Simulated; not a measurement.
## Ta₃Sn, a known structure type with other elements, at an estimated volume

```
Sn Ta
1.0
     5.21748    0.00000    0.00000
     0.00000    5.21748    0.00000
     0.00000    0.00000    5.21748
Sn Ta
2 6
Direct
  0.00000 0.00000 0.00000
  0.50000 0.50000 0.50000
  0.25000 0.00000 0.50000
  0.50000 0.75000 0.00000
  0.75000 0.00000 0.50000
  0.50000 0.25000 0.00000
  0.00000 0.50000 0.75000
  0.00000 0.50000 0.25000
```

Single point with PBE, no spin polarisation. Cutoff 420 eV, PAW datasets, 7×7×7 Γ-centred k mesh, fermi-dirac filling (width 0.1 eV).

**Electronic structure.** It is a metal, with about 9.1 states/eV a cell as the mean within 0.25 eV of the Fermi level, mostly Ta d (85 %).
**Formation energy.** 0.00 eV an atom against the elements' usual phases (free molecules for gases, crystals otherwise, with no correction for O₂ or N₂), too near zero to call. Relaxing would lower it.
**Charges.** Bader charges in e: Ta +0.25, Sn -0.75. In the mean Ta gives up most and Sn takes most.
**Stress.** The pressure is 11.9 GPa (compression positive), so with the atoms held at these fractions the cell would first expand.

Origin: a known structure type with other elements, at an estimated volume, so it need not be a known compound. Caveats: many states at the Fermi level without spin polarisation, so a magnetic state may lie lower.

The run behind this (8 atoms in its input) took 66 s of wall time on one thread (processor not recorded). The program was a development build.
